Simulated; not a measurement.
**GaF₃: rattling a relaxed structure**

It was reached by relaxing an invented guess, and it needn't be the stable form of this composition.

Level of theory: DFT PBE, scalar-relativistic, plane waves, PAW. Settings: cutoff 420 eV, Γ-centred mesh 6×6×6 on the computed 12-atom cell, Gaussian smearing of 0.02 eV; no spin polarisation.

The cell below (12 atoms, space group P6/mmm (No. 191)) is relaxed within its symmetry.

```xyz
12
Lattice="7.3667 0.0000 0.0000 -3.6834 6.3798 0.0000 0.0000 0.0000 3.8301" Properties=species:S:1:pos:R:3 pbc="T T T"
Ga    3.6834    0.0000    0.0000
Ga    1.8417    3.1899    0.0000
Ga   -1.8417    3.1899    0.0000
F     3.6834    0.0000    1.9150
F     1.3756    5.0474    0.0000
F     2.3078    1.3324    0.0000
F    -1.3756    5.0474    0.0000
F     5.0589    1.3324    0.0000
F     1.8417    3.1899    1.9150
F     0.0000    2.6648    0.0000
F     3.6834    3.7150    0.0000
F    -1.8417    3.1899    1.9150
```

For the test it was strained at random (σ = 1.5 % a component), the atoms were moved at random (σ = 0.05 Å), and all was relaxed again on a coarse 4×3×3 mesh (in the run’s order of axes) with 0.10 eV smearing, with no symmetry imposed.

Task: Does it come back?

Result: It returns, within 1 meV/atom of the unmoved cell on that mesh and with the same symmetry when read at 0.1 Å. No instability shows in this cell; modes of other wave vectors, which need another repeat, aren't tested.

Wall-clock times with 12 atoms in the input, where recorded: PBE single point, 2 s; PBE cell relaxation (2 runs), 14 to 51 s each. They ran on 4 threads of Arm Neoverse V1. Launch command: `dft run input.yaml --threads 4 --pin off --max-ram 8192MiB --backend cpu --events-out ev --progress --plain --runs-dir out`. The times give a sense of scale, and aren't a controlled comparison. The hosts were shared, so the times are rough. The program was a development build.
